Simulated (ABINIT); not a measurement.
A calculation with ABINIT 10.8.3 (patched build) of RuN (ASE script, structure from a P1 CIF):

File run.py:

```python
import json, os
import numpy as np
from ase.units import GPa
from ase.calculators.abinit import Abinit, AbinitProfile
from ase.io import read

atoms = read('RuN.cif')

profile = AbinitProfile(command='abinit', pp_paths=[os.path.abspath('pseudos')])
params = dict(
    pps='pawxml', xc='PBE',
    ecut=707.496,
    pawecutdg=1306.1465,
    pawxcdev=0,
    kptopt=1,
    ngkpt=[10, 10, 10],
    nshiftk=1,
    shiftk=[0.0, 0.0, 0.0],
    ixc=11,
    nband=15,
    occopt=3,
    tsmear=0.05,
    nstep=100,
    tolvrs=1e-09,
    prtwf=0,
    prtden=0,
)

atoms.calc = Abinit(profile=profile, directory='run', **params)
energy = atoms.get_potential_energy()
forces = atoms.get_forces()
stress = atoms.get_stress()
print(f'energy {energy:.6f} eV')
print('forces (eV/A)')
print(np.round(forces, 5))
print('stress (GPa, Voigt, tension positive)', np.round(stress / GPa, 4))
json.dump(dict(energy=energy, forces=forces.tolist(), stress=stress.tolist(), cell=atoms.cell.tolist(), frac=atoms.get_scaled_positions(wrap=False).tolist()), open('results.json', 'w'))
```

Contents of RuN.cif:

```cif
data_RuN
_cell_length_a 3.18881805
_cell_length_b 3.18881805
_cell_length_c 3.18881805
_cell_angle_alpha 60.00000000
_cell_angle_beta 60.00000000
_cell_angle_gamma 60.00000000
_space_group_name_H-M_alt 'P1'
_space_group_name_Hall 'P 1'
_space_group_IT_number 1
loop_
_space_group_symop_operation_xyz
'x,y,z'
loop_
_atom_site_label
_atom_site_type_symbol
_atom_site_symmetry_multiplicity
_atom_site_Wyckoff_symbol
_atom_site_fract_x
_atom_site_fract_y
_atom_site_fract_z
_atom_site_occupancy
Ru1 Ru 1 a 0.5000000000 0.5000000000 0.5000000000 1
N1 N 1 a 0.0000000000 0.0000000000 0.0000000000 1
```

Potentials or basis: JTH PAW PBE v2.0.

The run is started by

```bash
$ python run.py
```

The cell comes from a database or a generator and needn't be the stable form of this composition.

Problem. Write the same calculation in another form: native input, structure from a POSCAR.

Solution. As run:

File run.abi:

```
pp_dirpath "./"
pseudos "Ru.GGA_PBE-JTH.xml, N.GGA_PBE-JTH.xml"

structure "poscar:POSCAR"
natom 2

ecut 26.0
pawecutdg 48.0
pawxcdev 0

kptopt 1
ngkpt 10 10 10
nshiftk 1
shiftk 0.0 0.0 0.0

ixc 11

nband 15
occopt 3
tsmear 0.05 eV

nstep 100
tolvrs 1.0e-9

iomode 3
prtwf 0
prteig 0
prtebands 0
prtden 1
prtvha 1
prtvclmb 1
prtpot 1
```

The input POSCAR:

```
RuN
1.0
    0.0000000000      2.2548348700      2.2548348700
    2.2548348700      0.0000000000      2.2548348700
    2.2548348700      2.2548348700      0.0000000000
Ru N
1 1
Direct
    0.5000000000      0.5000000000      0.5000000000  Ru
    0.0000000000      0.0000000000      0.0000000000  N
```

Potentials or basis: JTH PAW PBE v2.0.

The run is started by

```bash
$ abinit run.abi > log 2>&1
```

Both were run:

|  | ASE script, structure from a P1 CIF | native input, structure from a POSCAR |
| --- | --- | --- |
| Pressure | -31.1 GPa | -31.1 GPa |
| Band gap on the k mesh | none (metal or under the smearing width) | none (metal or under the smearing width) |
| Valence electrons inside the program's atomic spheres | Ru 13.55; N 2.46 | Ru 13.55; N 2.46 |

Keys that steer only the numerical path or the files written may differ.

Caveat: the pressure on the cell as given is tens of GPa.

Timing: two timed runs behind this (PBE single point; inputs of 2 atoms) needed 35 s of wall time each, on one thread of Arm Neoverse V1. The hosts were shared with other jobs.
